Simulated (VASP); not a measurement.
Crystal: MgSe.

```xyz
2
Lattice="0.0000 2.9735 2.9735 2.9735 0.0000 2.9735 2.9735 2.9735 0.0000" Properties=species:S:1:pos:R:3 pbc="T T T"
Mg    0.0000    0.0000    0.0000
Se    1.4868    1.4868    1.4868
```

The cell was built by a generator and needn't be a form met in nature.

Program: VASP 6.6.1. Alike in all runs: task single point; potentials or basis VASP PAW PBE potentials, release 64 (Mg, Se); no spin polarisation; cell as given; cutoff (eV) 520; smearing gaussian 0.01 eV.

Question: Order these runs on this cell by their band gap on the k mesh, lowest first.
A. level PBE; k mesh 6 × 6 × 6; mesh quality not flagged
B. level PBE-based screened hybrid; k mesh 4 × 4 × 4; exchange at q = 0 truncated; grid for exact exchange (PRECFOCK) Normal; share of exact exchange 0.15; screening parameter 0.3; mesh quality coarse
C. level HSE06; k mesh 4 × 4 × 4; exchange at q = 0 truncated; grid for exact exchange (PRECFOCK) Normal; screening parameter 0.2079 1/A; mesh quality coarse

Answer: A (2.64 eV), B (3.10 eV), C (3.61 eV).

Caveats: some runs use coarse meshes.

Time and hardware: 3 timed runs behind this (inputs of 2 atoms) took 6.2 to 69 s of wall time each, on one MPI rank of Intel Xeon Platinum 8559C (Emerald Rapids). For example: PBE single point, 6.2 s; HSE06 single point, 69 s. The times give a sense of scale, and aren't a controlled comparison. The hosts were shared, so the times are rough.
